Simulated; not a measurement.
# A small benchmark: atomisation enthalpy at 298 K

10 molecules with oxygen; the atomisation enthalpy at 298 K in kJ/mol, computed less measured. Shapes, held fixed at every level: PBE0-D4/def2-TZVP. Flexible molecules stand in one conformer, not always the lowest. Thermal terms are harmonic and unscaled (PBE0-D4/def2-TZVP); the spin-orbit lowering of the free atoms is taken from their spectra. Programs: an electronic-structure code. Measured values: Active Thermochemical Tables, CRC Handbook of Chemistry and Physics, NIST-JANAF tables.

Levels: A = HF/def2-SVP; B = wB97M-V/def2-TZVPP; C = B2PLYP/def2-TZVPP.

| molecule | from tabulated heats | A | B | C |
| --- | --- | --- | --- | --- |
| BOF (fluoro(oxo)borane) | 1501 | -435 | -19 | -24 |
| CO2 (carbon dioxide) | 1609 | -581 | +3 | -4 |
| C2H2O (SMILES C=C=O) | 2168 | -657 | +10 | -7 |
| H3NO (hydroxylamine) | 1419 | -642 | +7 | -20 |
| CH4O (methanol) | 2039 | -594 | -1 | -24 |
| C3H2O3 (vinylene carbonate) | 3753 | -1285 | -7 | -62 |
| C2H6O (ethanol) | 3226 | -873 | +1 | -36 |
| C3H6O (acetone) | 3924 | -1034 | +7 | -35 |
| C3H7NO (SMILES CCC(N)=O) | 4657 | -1340 | +16 | -42 |
| C4H6O2 (gamma-butyrolactone) | 5040 | -1422 | +17 | -53 |

(1) Sum up the errors.

Answers

(1) 
```tsv
level	kind	mean error	mean absolute error	worst case
HF/def2-SVP	Hartree–Fock	-886.3	886.3	C4H6O2
wB97M-V/def2-TZVPP	range-separated hybrid	+3.4	8.8	BOF
B2PLYP/def2-TZVPP	double hybrid	-30.7	30.7	C3H2O3
```

On this set wB97M-V/def2-TZVPP has the smallest mean absolute error and HF/def2-SVP the largest. HF/def2-SVP is too low in 10 of 10; wB97M-V/def2-TZVPP is too high in 7 of 10; B2PLYP/def2-TZVPP is too low in 10 of 10. The tabulated value of BOF is in doubt (older tables, estimates, or at odds with other calculations) and kept here. Over the 9 molecules whose values aren't doubted the mean absolute errors are A 936.4; B 7.7; C 31.4. For HF/def2-SVP the error grows with the size of the molecule. Hartree–Fock lacks correlation and underbinds. The set is small.

Time and hardware: 40 timed runs behind this (inputs of 3 to 12 atoms) took 0.35 s to 5.1 min of wall time each (median 4.8 s), on 2 to 4 threads of various AMD EPYC and Arm Neoverse processors (where recorded). For example: wB97M-V/def2-TZVPP single point (10 runs), 1.8 to 19 s each; PBE0-D4/def2-TZVP vibrational analysis (10 runs), 8.5 s to 5.1 min each. Launch command of the longest: `dft run in.yaml --threads 4 --pin off --events-out ev --progress --plain --max-ram 10444MiB`. Each time covers all that its run computed. Some hosts were shared with other jobs. The program was a development build.
